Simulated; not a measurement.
## Trial structures of Mg2BeS3: starts and ends

Level of theory: DFT PBE, scalar-relativistic, plane waves, PAW. All cells share a 420 eV cutoff and Γ-centred k meshes spaced about 0.3 Å⁻¹ or finer (0.25 for metals, 2π included). No spin polarisation in the final relaxations.

Each guess was relaxed in cell and atoms at zero pressure, within the symmetry of its start. These are static total energies at zero pressure. Coordination counts S atoms around Be and Mg (those within 1.25 times the shortest such distance or 1.15 times the sum of covalent radii, 1.27 where that leaves under three; a plus sign parts nearer from farther groups).

```tsv
guess	made from	start group	V start (Å³/atom)	end group	V end (Å³/atom)	coordination at the end	gap on mesh (eV)	E over the lowest end (meV/atom)
1	a cell proposed by chemical analogy	Cmc2_1	19.1	Cmc2_1	19.8	Mg 4, Be 4	3.74	0
2	a cell proposed by chemical analogy	P6_3mc	18.3	P6_3mc	17.4	Mg 3+3, Be 1+3	2.37	100
3	a cell proposed by chemical analogy	Imm2	19.5	Imm2	19.9	Mg 4, Be 4	3.37	28
4	a cell proposed by chemical analogy	Cc	19.7	?	?	?	?	?
```

Guess 4 as it starts:

```xyz
12
Lattice="3.3050 -5.7300 0.0000 3.3050 5.7300 0.0000 -2.2065 0.0000 6.2309" Properties=species:S:1:pos:R:3 pbc="T T T"
Mg    2.2018    0.9546    3.1154
Mg    3.3050   -0.9546    0.0000
Mg    3.3050    2.8650    0.0000
Mg    2.2018   -2.8650    3.1154
Be    3.3050   -4.7754    0.0000
Be    2.2018    4.7754    3.1154
S    -0.0012    0.9546    2.3366
S     2.2006    0.9546    5.4520
S    -1.1044   -0.9546    5.4520
S     3.3038   -0.9546    2.3366
S     3.3038    2.8650    2.3366
S     2.2006   -2.8650    5.4520
```

Question: Fill in the missing row: what does this guess relax into, and where does it rank?

Answer: It ends in Mg and Be ordered on zinc blende sites, space group Cc (No. 9), with a = 6.607 Å, b = 11.615 Å, c = 6.531 Å, β = 108.0°, 19.9 Å³/atom and a gap of 3.44 eV; its coordination is Mg 4, Be 4. It lies 19 meV/atom over the lowest end, above guess 1 and below guess 3. Counting S atoms around Be and Mg, this end and the lowest (guess 1) both have Mg 4, Be 4.

Space group Cc (No. 9). a = 6.607 Å, b = 11.615 Å, c = 6.531 Å, α = 90.00°, β = 108.03°, γ = 90.00°
```tsv
atom	site	symmetry	x	y	z
Mg	4a	1	0.5012	0.0847	0.4998
Mg	4a	1	0.4996	0.2582	0.0006
Be	4a	1	0.0030	0.0773	0.0051
S	4a	1	0.8941	0.0657	0.6539
S	4a	1	0.3421	0.0854	0.1073
S	4a	1	0.3850	0.2697	0.6083
```

Energies over the elements count from the elements' standard structures at the same level, with no fitted energy shifts.

Question: Is the lowest end bound against the elements?

Answer: Yes: its formation energy is −1.285 eV/atom. A negative formation energy is needed for stability but isn't enough: competing phases decide.

Kohn–Sham gaps at this level usually fall short of measured ones. The reference form of S is held partly by dispersion forces, which this level lacks. With atoms moved at random, Cmc2_1, Cc and Imm2 came back. Without a clear test, and held by symmetry: P6_3mc. A lower structure may well exist outside this small set. Some candidate types were left out of the draw beforehand, so a known form may be missing.

Timing: 8 of the runs behind this (PBE cell relaxation; inputs of 6 to 12 atoms) took 18 s to 2.6 min of wall time each (median 71 s), on one thread of Intel Xeon Platinum 8259CL (Skylake/Cascade Lake). Launch command: `dft run input.yaml --threads 1 --pin off --max-ram 2560MiB --backend cpu --events-out ev --progress --plain --runs-dir out`. The hosts were shared, so the times are rough. The program was a development build.
